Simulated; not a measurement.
input.yaml (unnamed code)

```yaml
crystal:
  lattice:
    - [-1.5557685081, 1.5557685081, 1.5557685081]
    - [1.5557685081, -1.5557685081, 1.5557685081]
    - [1.5557685081, 1.5557685081, -1.5557685081]
  atoms:
    - { symbol: Ir, position: [0.0, 0.0, 0.0] }
hamiltonian:
  xc: hse06
  pseudopotentials:
    kind: paw
    paw:
      Ir: "pseudopotentials/Ir.paw"
basis:
  ecutwfc: 420
  fft_grid_basis: typed
kpoints:
  mp_grid: { grid: [7, 7, 7], shift: [0, 0, 0] }
magnetization:
  spin_polarized: false
scf:
  occupations: { method: fermi_dirac, width: 0.1 }
```

and its output:

```
Engine: dft, aarch64-unknown-linux-gnu
Pseudopotentials: kind: paw
Pseudopotential: Ir, paw, valence charge 17, recommended cutoff 420 eV (normal) 
Functional definition: HSE06
  parameter a = 0.25
  parameter omega = 0.11/bohr
  exchange = pbe_x - a*pbe_x_sr(omega) + a*exact_x_sr(omega)
  correlation = pbe_c
Crystal: 1 atoms, lattice volume = 15.062 Å³
Basis set: ecut = 420 eV, 321 PW (Γ)
Bands: 13, of which v1, the nominal top of the filled ones, is band 9 counted from 1 (8 counted from 0)
Symmetry: 48 space group operations
Space group: Im-3m (ITA 229), of the structure as read, at distance tolerance 2.5e-5 Å
k-points: 20 of 343
Non-local potential: Ir, projectors of the file, l = 0: 3, l = 1: 2, l = 2: 2, l = 3: 1
PAW form: soft (Blöchl's): semilocal exchange-correlation on the pseudo side does not see the compensation charge
PAW frozen core: Ir, regenerated for the run's functional, and the local potential with it (the file was generated under x = pbe(κ = 0.804, μ = 0.2195149727645171), c = pbe(β = 0.06672455060314922))
PAW one-centre angular grid: Ir, 590 points (default); XC on 64 Gauss nodes
Initial density: superposition of atomic densities (neutral atoms: chi_scale 0, normalization atom), corrected by the library's trained network
Initial wavefunctions: pseudopotential atomic-orbital guess
Functional: x = pbe(κ = 0.804, μ = 0.2195149727645171), c = pbe(β = 0.06672455060314922), warm-up for x = pbe(κ = 0.804, μ = 0.2195149727645171) + 0.25 (exact − pbe) at short range (hse, ω = 0.20786987370883472 Å⁻¹), c = pbe(β = 0.06672455060314922); HSE06 as pw.x's `hse` composes it (authors' and Libxc's form: `xc: wpbeh`)
SCF iter   1: F=—  HF=-11934.767420 eV  |F-HF|=—  |Δ(HF+E_count)|=         —  Δρ=7.58e-3  dr2=3.74e-3  ethr=1.77e-3  ⟨swp⟩=6.7  Hψ=1070  notcnv=0
iter 2 solved again at ethr=1.67e-6 eV; its pass at ethr=2.20e-5 eV (dr2=2.84e-4 eV) is discarded
SCF iter   2: F=—  HF=-11934.767244 eV  |F-HF|=—  |Δ(HF+E_count)|=   1.77e-4  Δρ=2.97e-3  dr2=2.83e-4  ethr=1.67e-6  ⟨swp⟩=2.0  Hψ=990  notcnv=0
SCF iter   3: F=—  HF=-11934.767470 eV  |F-HF|=—  |Δ(HF+E_count)|=   2.27e-4  Δρ=1.44e-3  dr2=5.91e-5  ethr=1.66e-6  ⟨swp⟩=2.0  Hψ=443  notcnv=0
SCF iter   4: F=—  HF=-11934.767553 eV  |F-HF|=—  |Δ(HF+E_count)|=   8.27e-5  Δρ=5.13e-5  dr2=8.70e-8  ethr=3.47e-7  ⟨swp⟩=2.0  Hψ=942  notcnv=0
SCF iter   5: F=—  HF=-11934.767553 eV  |F-HF|=—  |Δ(HF+E_count)|=   1.24e-7  Δρ=4.00e-6  dr2=1.29e-9  ethr=5.12e-10  ⟨swp⟩=3.0  Hψ=543  notcnv=0
SCF iter   6: F=-11934.767553 eV  HF=-11934.767553 eV  |F-HF|=1.82e-12  |Δ(HF+E_count)|=  2.98e-10  Δρ=2.86e-7  dr2=2.70e-12  ethr=7.60e-12  ⟨swp⟩=3.0  Hψ=524  notcnv=0
SCF 1 converged in 6 iterations: F = -11934.767553 eV  dr2 = 2.70e-12
Initial density: handed on by an earlier stage of this run
Initial wavefunctions: those handed on with the density
Functional: x = pbe(κ = 0.804, μ = 0.2195149727645171) + 0.25 (exact − pbe) at short range (hse, ω = 0.20786987370883472 Å⁻¹), c = pbe(β = 0.06672455060314922); HSE06 as pw.x's `hse` composes it (authors' and Libxc's form: `xc: wpbeh`)
Exchange kernel: α = 0.2500, screened, ω = 0.2079 Å⁻¹, Wigner–Seitz truncation, v(0) = 1042.8677 eV·Å³, q-mesh 7×7×7, nearest image of the exchange supercell L = 18.86 Å, pair-density grid 12×12×12, without the augmentation charges, whose exchange is taken in its separable form by FFT convolution over the k-point mesh (sized by the pseudopotential files, 15×15×15 at the most), smooth part of the exact exchange by density-matrix convolution
Frozen-core exchange: fock
iter 1 solved again at ethr=7.66e-6 eV; its pass at ethr=1.00e-1 eV (dr2=1.30e-3 eV) is discarded
SCF iter   1: F=—  HF=-11936.245624 eV  |F-HF|=—  |Δ(HF+E_count)|=         —  Δρ=5.89e-3  dr2=1.51e-3  ethr=7.66e-6  ⟨swp⟩=4.0  Hψ=1178  notcnv=0
SCF iter   2: F=—  HF=-11936.245089 eV  |F-HF|=—  |Δ(HF+E_count)|=   5.35e-4  Δρ=2.54e-3  dr2=5.36e-4  ethr=7.66e-6  ⟨swp⟩=2.0  Hψ=440  notcnv=0
SCF iter   3: F=—  HF=-11936.247095 eV  |F-HF|=—  |Δ(HF+E_count)|=   2.01e-3  Δρ=1.02e-3  dr2=5.06e-5  ethr=1.34e-6  ⟨swp⟩=3.0  Hψ=555  notcnv=0
SCF iter   4: F=—  HF=-11936.247080 eV  |F-HF|=—  |Δ(HF+E_count)|=   1.51e-5  Δρ=1.98e-4  dr2=9.46e-6  ethr=2.05e-7  ⟨swp⟩=2.1  Hψ=448  notcnv=0
SCF iter   5: F=-11936.247117 eV  HF=-11936.247118 eV  |F-HF|=8.42e-7  |Δ(HF+E_count)|=   3.83e-5  Δρ=1.79e-4  dr2=1.82e-6  ethr=1.41e-8  ⟨swp⟩=3.0  Hψ=637  notcnv=0
SCF 2 stopped early in 5 iterations: F = -11936.247117 eV  dr2 = 1.82e-6
hybrid outer 1: dexx = +2.395e-3 eV, tail = 1.05e-5 eV
Exchange kernel: α = 0.2500, screened, ω = 0.2079 Å⁻¹, Wigner–Seitz truncation, v(0) = 1042.8677 eV·Å³, q-mesh 7×7×7, nearest image of the exchange supercell L = 18.86 Å, pair-density grid 12×12×12, without the augmentation charges, whose exchange is taken in its separable form by FFT convolution over the k-point mesh (sized by the pseudopotential files, 15×15×15 at the most), smooth part of the exact exchange by density-matrix convolution
Frozen-core exchange: fock
SCF iter   1: F=—  HF=-11936.247135 eV  |F-HF|=—  |Δ(HF+E_count)|=         —  Δρ=9.97e-5  dr2=4.53e-7  ethr=3.08e-7  ⟨swp⟩=3.1  Hψ=603  notcnv=0
iter 2 solved again at ethr=9.51e-11 eV; its pass at ethr=2.53e-9 eV (dr2=1.62e-8 eV) is discarded
SCF iter   2: F=-11936.247135 eV  HF=-11936.247135 eV  |F-HF|=3.26e-9  |Δ(HF+E_count)|=   1.60e-7  Δρ=2.65e-5  dr2=3.71e-8  ethr=9.51e-11  ⟨swp⟩=2.0  Hψ=1010  notcnv=0
SCF 3 converged in 2 iterations: F = -11936.247135 eV  dr2 = 3.71e-8
hybrid outer 2: dexx = +1.588e-7 eV, tail = 8.21e-8 eV, Δε = 2.08e-3 eV (about 2.13e-4 eV left of the loop's levels)
hybrid SCF converged: 2 outer / 7 inner (+6 warm-up), last move |dexx| = 1.59e-7 eV, tail = 8.21e-8 eV
Stability not checked: this state was not tested for a lower state beside it, because the functional holds exact exchange (a hybrid, or Hartree-Fock), whose exchange loop this test does not read (fock_operator; see scf.lower_state_search)
Free energy (F): -11936.247135 eV
Frozen-core exchange: fock
Harris-Foulkes:  -11936.247135 eV  (|F-HF|=3.26e-9)
Internal energy: -11936.192423 eV  (E = F + TS)
E sigma→0 (E₀):  -11936.219779 eV
Entropy (-TS):   -0.054712 eV (-54.712 meV/atom)
Fermi energy:    23.059293 eV
--- Per-component energies (eV) ---
  E_band       = -146.707158
  E_kinetic    = 621.896506
  E_local      = -1136.345644  (includes V_loc(G=0)·N_el)
  E_nonlocal   = 74.360104
  E_hartree    = 431.269239
  E_xc         = -212.614326
  E_vxc        = -236.413610  (∫ρ·V_xc dr)
  E_exx        = -56.700507  (= α·E_x^exact, valence–valence)
  E_paw        = -9222.226983  (= ΣΔE_a)
  E_vpaw       = -219.343223  (= ΣTr[D̂ρ^β])
  E_aug_tail   = 0.000059  (compensation charges beyond the density's cutoff)
  E_ewald      = -2433.630225
  E_core_change = -2.200646  (= ΣΔE_core)
  E_smearing   = -0.054712  (= −TS)
  E_closure    = -0.000000  (closes the sum)
  Σ components = -11936.247135   (vs F -11936.247135, Δ=0.00e0)
--- Band table (eV; the first three rows and the last of 20) ---
  k-point 0: bands = ["-73.3517", "-28.4760", "-28.4760", "-28.4760", "12.0370", "19.1742", "19.1742", "19.1742", "22.2353", "22.2353", "40.5615"]
  k-point 1: bands = ["-73.3390", "-28.6298", "-28.5282", "-28.4799", "13.0037", "18.7660", "19.1403", "20.0826", "21.8142", "22.3319", "40.8962"]
  k-point 2: bands = ["-73.3104", "-28.9691", "-28.6450", "-28.4894", "14.8866", "17.9480", "19.4413", "21.8403", "22.5510", "22.6471", "38.4493"]
  k-point 19: bands = ["-73.2389", "-29.0564", "-29.0298", "-29.0298", "15.8076", "15.9224", "24.0013", "24.0013", "24.6845", "29.9116", "33.3467"]
  guard bands above this table: 2 of the run's 13 bands. The solve was not asked for them (output.publish_guard_bands: true or output.eigenvalues: true publishes all)
```

Command:

```sh
dft run input.yaml --threads 4 --pin off --max-ram 8192MiB --backend cpu --events-out ev --progress --plain --runs-dir out
```

On 4 threads of Arm Neoverse V2 (shared host) this took about 3.1 s of wall time and 8 s of CPU time, with 0.63 GiB at the peak.
